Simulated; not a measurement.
All numbers below come from DFT PBE, scalar-relativistic, plane waves, PAW. All cells share a 420 eV cutoff and Γ-centred k meshes spaced at most about 0.3 Å⁻¹ (about 0.25 or finer for metals, 2π included). Spin is collinear in cells that carry moments; the others ran without spin or lost their moments.

Temperature and zero-point effects are left out.

Two forms of ZrTiSe₃ were relaxed alike.

A. (no moments)

```cif
data_structure
_symmetry_space_group_name_H-M 'Pm-3m'
_symmetry_Int_Tables_number 221
_cell_length_a 4.8597
_cell_length_b 4.8597
_cell_length_c 4.8597
_cell_angle_alpha 90.000
_cell_angle_beta 90.000
_cell_angle_gamma 90.000
_cell_volume 114.77
loop_
_atom_site_label
_atom_site_type_symbol
_atom_site_symmetry_multiplicity
_atom_site_Wyckoff_symbol
_atom_site_fract_x
_atom_site_fract_y
_atom_site_fract_z
_atom_site_occupancy
Zr1 Zr 1 b 0.50000 0.50000 0.50000 1
Ti1 Ti 1 a 0.00000 0.00000 0.00000 1
Se1 Se 3 d 0.00000 0.50000 0.00000 1
```

B. (parallel moments up to 1.2 μB)

```cif
data_structure
_symmetry_space_group_name_H-M 'Pm-3m'
_symmetry_Int_Tables_number 221
_cell_length_a 4.8781
_cell_length_b 4.8781
_cell_length_c 4.8781
_cell_angle_alpha 90.000
_cell_angle_beta 90.000
_cell_angle_gamma 90.000
_cell_volume 116.08
loop_
_atom_site_label
_atom_site_type_symbol
_atom_site_symmetry_multiplicity
_atom_site_Wyckoff_symbol
_atom_site_fract_x
_atom_site_fract_y
_atom_site_fract_z
_atom_site_occupancy
Ti1 Ti 1 b 0.50000 0.50000 0.50000 1
Zr1 Zr 1 a 0.00000 0.00000 0.00000 1
Se1 Se 3 c 0.50000 0.00000 0.50000 1
```

Question: Which magnetic state is lower, and by how much?

Answer: B is lower, by 26 meV/atom. The two are one arrangement of atoms in two magnetic states, so this is the energy between those states, with the strain that each brings. A has the cubic perovskite type, space group Pm-3m (No. 221), 23.0 Å³/atom and no gap on its mesh; B has the cubic perovskite type, space group Pm-3m (No. 221), 23.2 Å³/atom and no gap. In A, Zr has 12 Se at 3.44 Å; around Ti lie 6 Se at 2.43 Å; Se is surrounded by 2 Ti at 2.43 Å, 4 Zr at 3.44 Å and 8 Se at 3.44 Å. In B, Ti has 6 Se at 2.44 Å; Zr is surrounded by 12 Se at 3.45 Å; around Se lie 2 Ti at 2.44 Å, 4 Zr at 3.45 Å and 8 Se at 3.45 Å. Both come from invented guesses.

The k mesh leaves some 4 meV/atom of noise in the energy of each metallic cell. The magnetic state reached may not be the lowest.
